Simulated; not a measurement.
Input

```yaml
crystal:
  lattice:
    - [-1.3774833676, 1.3774833676, 1.3774833676]
    - [1.3774833676, -1.3774833676, 1.3774833676]
    - [1.3774833676, 1.3774833676, -1.3774833676]
  atoms:
    - { symbol: Fe, position: [0.0, 0.0, 0.0], spin: 2.208 }
hamiltonian:
  xc: pbe
  pseudopotentials:
    kind: paw
    paw:
      Fe: "pseudopotentials/Fe.paw"
basis:
  ecutwfc: 420
  fft_grid_basis: typed
kpoints:
  mp_grid: { grid: [25, 25, 25], shift: [0, 0, 0] }
magnetization:
  spin_polarized: true
scf:
  occupations: { method: fermi_dirac, width: 0.05 }
output:
  stress: true
```

Terminal output

```
Engine: dft, x86_64-unknown-linux-gnu
Pseudopotentials: kind: paw
Pseudopotential: Fe, paw, valence charge 16, recommended cutoff 420 eV (normal) 
Functional definition: PBE
  parameter kappa = 0.804
  parameter beta = 0.06672455060314922
  exchange = pbe_x(kappa = kappa, mu = beta*pi^2/3)
  correlation = pbe_c(beta = beta)
Crystal: 1 atoms, lattice volume = 10.455 Å³
Basis set: ecut = 420 eV, 201 PW (Γ)
Bands: 14, of which v1, the nominal top of the filled ones, is band 8 counted from 1 (7 counted from 0)
Symmetry: 48 space group operations
Space group: Im-3m (ITA 229), of the structure as read, at distance tolerance 2.2e-5 Å
Magnetic group: BNS 229.140 (UNI 1642), of the structure as read, at distance tolerance 2.2e-5 Å
k-points: 455 of 15625
Non-local potential: Fe, projectors of the file, l = 0: 3, l = 1: 2, l = 2: 3, l = 3: 1
PAW form: soft (Blöchl's): semilocal exchange-correlation on the pseudo side does not see the compensation charge
PAW one-centre angular grid: Fe, 590 points (default); XC on 64 Gauss nodes
Initial density: superposition of atomic densities (chi_scale 0.1, normalization cell)
Starting moments: Σ|m| = 2.208 μB on 1 of 1 site
Initial wavefunctions: pseudopotential atomic-orbital guess
Functional: x = pbe(κ = 0.804, μ = 0.2195149727645171), c = pbe(β = 0.06672455060314922)
SCF iter   1: F=—  HF=-4480.515531 eV  |F-HF|=—  |Δ(HF+E_count)|=         —  Δρ=9.48e-2 (↑8.64e-2 ↓9.48e-2)  dr2=2.04e0  dr2_m=7.33e-2  M=1.936 μB ∫|m|=1.954 μB  β_m=0.30  ethr=3.10e-3  ⟨swp⟩=5.3  Hψ=61751  notcnv=0
Mixer restart at iter 1: flushing history
SCF iter   2: F=—  HF=-4479.693576 eV  |F-HF|=—  |Δ(HF+E_count)|=   8.22e-1  Δρ=4.85e-2 (↑4.85e-2 ↓2.91e-2)  dr2=3.67e-2  dr2_m=1.32e-1  M=2.097 μB ∫|m|=2.145 μB  β_m=0.29  ethr=3.10e-3  ⟨swp⟩=3.7  Hψ=33159  notcnv=0  defer=831
SCF iter   3: F=—  HF=-4479.955746 eV  |F-HF|=—  |Δ(HF+E_count)|=   2.62e-1  Δρ=2.90e-2 (↑2.90e-2 ↓2.50e-2)  dr2=5.09e-3  dr2_m=6.63e-2  M=2.077 μB ∫|m|=2.132 μB  β_m=0.64  ethr=2.29e-4  ⟨swp⟩=3.2  Hψ=26770  notcnv=0  defer=843
SCF iter   4: F=—  HF=-4480.419835 eV  |F-HF|=—  |Δ(HF+E_count)|=   4.64e-1  Δρ=1.44e-2 (↑1.44e-2 ↓3.97e-3)  dr2=2.40e-2  dr2_m=3.08e-3  M=2.072 μB ∫|m|=2.155 μB  β_m=0.82  ethr=3.18e-5  ⟨swp⟩=2.9  Hψ=28090  notcnv=0  defer=855
SCF iter   5: F=—  HF=-4480.438625 eV  |F-HF|=—  |Δ(HF+E_count)|=   1.88e-2  Δρ=1.71e-3 (↑1.71e-3 ↓2.93e-4)  dr2=2.66e-4  dr2_m=5.24e-5  M=2.057 μB ∫|m|=2.147 μB  β_m=0.81  ethr=3.18e-5  ⟨swp⟩=2.5  Hψ=26164  notcnv=0  defer=875
SCF iter   6: F=—  HF=-4480.438601 eV  |F-HF|=—  |Δ(HF+E_count)|=   2.41e-5  Δρ=2.17e-4 (↑5.77e-5 ↓2.17e-4)  dr2=1.91e-6  dr2_m=1.64e-6  M=2.055 μB ∫|m|=2.146 μB  β_m=0.90  ethr=1.66e-6  ⟨swp⟩=2.2  Hψ=20287  notcnv=0  defer=875
SCF iter   7: F=—  HF=-4480.438605 eV  |F-HF|=—  |Δ(HF+E_count)|=   4.03e-6  Δρ=5.11e-5 (↑5.11e-5 ↓1.86e-5)  dr2=3.72e-7  dr2_m=3.64e-8  M=2.056 μB ∫|m|=2.147 μB  β_m=0.95  ethr=1.19e-8  ⟨swp⟩=2.1  Hψ=17324  notcnv=0  defer=875
SCF iter   8: F=—  HF=-4480.438605 eV  |F-HF|=—  |Δ(HF+E_count)|=   3.41e-7  Δρ=5.35e-6 (↑5.35e-6 ↓3.40e-6)  dr2=4.90e-9  dr2_m=3.95e-10  M=2.056 μB ∫|m|=2.147 μB  β_m=0.94  ethr=2.32e-9  ⟨swp⟩=2.3  Hψ=16988  notcnv=0  defer=875
SCF iter   9: F=-4480.438605 eV  HF=-4480.438605 eV  |F-HF|=1.36e-11  |Δ(HF+E_count)|=   1.43e-9  Δρ=3.93e-7 (↑3.58e-7 ↓3.93e-7)  dr2=2.26e-11  dr2_m=5.60e-12  M=2.056 μB ∫|m|=2.147 μB  ethr=3.06e-11  ⟨swp⟩=1.8  Hψ=35872  notcnv=0
SCF 1 converged in 9 iterations: F = -4480.438605 eV  dr2 = 2.26e-11
SCF converged after 9 iterations
Magnetization: 2.0557 μB (9.0279 up, 6.9721 down)
Absolute magnetization: 2.1469 μB (∫|ρ↑−ρ↓|, with the PAW one-centre terms)
Spin contamination: 0.0293 ħ² per cell (⟨S²⟩ above its minimum at these occupations)
Per-site moments (μB) at R_I (Å): [(2.0856935108373027, 0.9841718614465141)]
Free energy (F): -4480.438605 eV
Harris-Foulkes:  -4480.438605 eV  (|F-HF|=1.36e-11)
Internal energy: -4480.431248 eV  (E = F + TS)
E sigma→0 (E₀):  -4480.434926 eV
Entropy (-TS):   -0.007357 eV (-7.357 meV/atom)
Fermi energy:    20.577334 eV
--- Per-component energies (eV) ---
  E_band       = -182.795451
  E_kinetic    = 353.380496
  E_local      = -1961.032669  (includes V_loc(G=0)·N_el)
  E_nonlocal   = 217.329645
  E_hartree    = 829.411110
  E_xc         = -118.937317
  E_vxc        = -153.232592  (∫ρ·V_xc dr)
  E_paw        = -1365.828205  (= ΣΔE_a)
  E_vpaw       = -298.063298  (= ΣTr[D̂ρ^β])
  E_aug_tail   = 0.001025  (compensation charges beyond the density's cutoff)
  E_ewald      = -2434.755333
  E_smearing   = -0.007357  (= −TS)
  E_closure    = 0.000000  (closes the sum)
  Σ components = -4480.438605   (vs F -4480.438605, Δ=0.00e0)
--- Stress (GPa, compression-positive) ---
       19.856785       0.000000      -0.000000
        0.000000      19.856785       0.000000
       -0.000000       0.000000      19.856785
  P = ⅓ Tr σ = 19.8568 GPa (198.568 kbar)
```

Timing: the PBE equation of state behind this took 14 s of wall time on one thread (processor not recorded). The program was a development build.
